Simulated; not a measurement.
Checking a converged run of CoN

CoN is taken as a test cell of our own (not relaxed), 2 atoms in the cell.

These are results of DFT, r2SCAN, JTH PAW, plane waves, scalar-relativistic, not measurements.

```yaml
crystal:
  lattice:
    - [0, 2.15, 2.15]
    - [2.15, 0, 2.15]
    - [2.15, 2.15, 0]
  atoms:
    - { symbol: Co, position: [0, 0, 0], spin: 2.0 }
    - { symbol: "N", position: [0.5, 0.5, 0.5] }
kpoints:
  mp_grid: { grid: [2, 2, 2], shift: [0.5, 0.5, 0.5] }
hamiltonian:
  xc: r2scan
  pseudopotentials: { kind: paw, source: jth }
magnetization:
  spin_polarized: true
scf:
  occupations: { method: fermi_dirac, width: "0.1 eV" }
  lower_state_search: "off"
```

Settings in force: cutoff 1320 eV, smearing width 0.1 eV; plain SCF.

The run converged after 26 iterations in all: spin-polarised, site moments Co1 2.08 μB, total 2.01 μB per cell.

The mesh is coarse, so energy differences (and at times their sign) aren't converged.

With one magnetic atom in the cell its copies can only be parallel; orders in a larger cell may lie lower.

Question: Has the SCF ended in the lowest solution? If not, by how much is it too high?

Answer: No, on this mesh. A state 199 meV/atom (0.397 eV per cell) lower exists in this cell: non-magnetic. It was reached from: standard search for lower states [Co1 2.00 μB]; default search for lower states [spin off]. Orders that need a larger cell or non-collinear spins weren't tried.

Timing: 3 timed runs behind this (r2SCAN single point; inputs of 2 atoms) needed 1 to 7.1 s of wall time each, on 2 threads (processor not recorded). The program was a development build.
